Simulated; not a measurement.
**subAg2Se4SnZnsg82n8: the band gap up the ladder of functionals**

The task here is to estimate one member of a computed series from the others.

Code: an electronic-structure code. PAW datasets, plane waves. No spin polarisation and no zero-point or thermal motion.

## Starting point

The cell was relaxed beforehand with r2SCAN.

The symmetry is I-4 (No. 82, tetragonal); conventional cell a = 6.072 Å, c = 11.444 Å, 26.37 Å³ an atom. Around Zn lie 4 Se at 2.46 Å; around Ag lie 4 Se at 2.65 Å; around Ag lie 4 Se at 2.66 Å; around Sn lie 4 Se at 2.56 Å; around Se lie 1 Zn at 2.46 Å and 1 Sn at 2.56 Å and 2 Ag at 2.65–2.66 Å.

As a file:

```cif
data_structure
_symmetry_space_group_name_H-M 'P 1'
_symmetry_Int_Tables_number 1
_cell_length_a 7.1535
_cell_length_b 7.1535
_cell_length_c 7.1535
_cell_angle_alpha 129.777
_cell_angle_beta 129.777
_cell_angle_gamma 73.763
_cell_volume 210.93
loop_
_atom_site_label
_atom_site_type_symbol
_atom_site_fract_x
_atom_site_fract_y
_atom_site_fract_z
_atom_site_occupancy
Zn1 Zn 0.75000 0.25000 0.50000 1
Ag1 Ag 0.25000 0.75000 0.50000 1
Ag2 Ag 0.00000 0.00000 0.00000 1
Sn1 Sn 0.50000 0.50000 0.00000 1
Se1 Se 0.62682 0.60042 0.48614 1
Se2 Se 0.11428 0.14068 0.51386 1
Se3 Se 0.85932 0.37318 0.97360 1
Se4 Se 0.39958 0.88572 0.02640 1
```

The first run:

input.yaml reads:

```yaml
crystal:
  lattice:
    - [-3.0357935348, 3.0357935348, 5.7218850184]
    - [3.0357935348, -3.0357935348, 5.7218850184]
    - [3.0357935348, 3.0357935348, -5.7218850184]
  atoms:
    - { symbol: Zn, position: [0.75, 0.25, 0.5] }
    - { symbol: Ag, position: [0.25, 0.75, 0.5] }
    - { symbol: Ag, position: [0.0, 0.0, 0.0] }
    - { symbol: Sn, position: [0.5, 0.5, 0.0] }
    - { symbol: Se, position: [0.6268164531, 0.6004158577, 0.4861384304] }
    - { symbol: Se, position: [0.1142774273, 0.1406780227, 0.5138615696] }
    - { symbol: Se, position: [0.8593219773, 0.3731835469, -0.0264005954] }
    - { symbol: Se, position: [0.3995841423, 0.8857225727, 1.0264005954] }
kpoints:
  mp_grid: { grid: [6, 6, 6] }
  band_path:
    path:
      - [[0.0, 0.0, 0.0], [8.440378550327e-18, -8.440378550327e-18, 0.5], [0.25, 0.25, 0.25], [-5.038142302293e-18, 0.5, 5.038142302293e-18], [0.0, 0.0, 0.0], [0.5, 0.5, -0.5], [0.3203730249503, 0.6796269750497, -0.3203730249503]]
      - [[-0.3203730249503, 0.3203730249503, 0.3203730249503], [0.0, 0.0, 0.0]]
      - [[8.440378550327e-18, -8.440378550327e-18, 0.5], [-0.1407460499005, 0.1407460499005, 0.5]]
      - [[0.5, 0.5, -0.1407460499005], [0.5, 0.5, -0.5]]
    npoints: 10
hamiltonian:
  xc: pbe
scf:
  occupations: { method: fermi_dirac, width: 0.02 }
  n_extra_bands: 6
output:
  forces: true
  stress: true
  eigenvalues: true
```

Run with:

```sh
> dft run input.yaml --threads 8 --pin off --max-ram 20275MiB --backend cpu --events-out ev --progress --plain --runs-dir out
```

Among the steps run: Band structure with PBE; Single point with r2SCAN; HSE06; PBE+SOC at the same geometry; PBE0 at the same geometry; LDA at the same geometry.

One of the session's tables, all rows but one given; the rest of the session is left out.

| level | gap (eV) |
| --- | --- |
| PBE | ? |
| r2SCAN | 0.44 |
| HSE06 | 1.00 |
| PBE+SOC | 0.01 |
| PBE0 | 1.60 |
| LDA | 0.11 |

Q: Estimate the row for PBE from the others.

The run gave: gap (eV): 0.05. In the column «gap (eV)» it lies between PBE+SOC (0.01) and LDA (0.11).

Meshes: PBE 6×6×6, r2SCAN 6×6×6, HSE06 4×4×4, PBE+SOC 6×6×6, PBE0 4×4×4, LDA 6×6×6

In words: The gap runs from 0.01 eV (PBE+SOC) to 1.60 eV (PBE0). Against HSE06, PBE is short by 0.95 eV, at 5 % of it, and r2SCAN 45 %. PBE0 lies 0.60 eV above HSE06, which differs from it by screening the long-range exchange. The levels disagree on whether the gap is direct.

Limits of these values: Warnings in the runs' records: stress scf threshold loose, stress exchange threshold loose.

Cost: 6 timed runs behind this (inputs of 8 atoms) took 5.9 s to 2.2 min of wall time each (median 30 s), on 8 threads of Intel Xeon Platinum 8488C (Sapphire Rapids). Among them: LDA single point, 5.9 s; PBE band structure, 10 s; r2SCAN single point, 14 s; PBE0 single point, 2.2 min; HSE06 single point, 2.2 min. The times give a sense of scale, and aren't a controlled comparison. The hosts were shared, so the times are rough. The program was a development build.
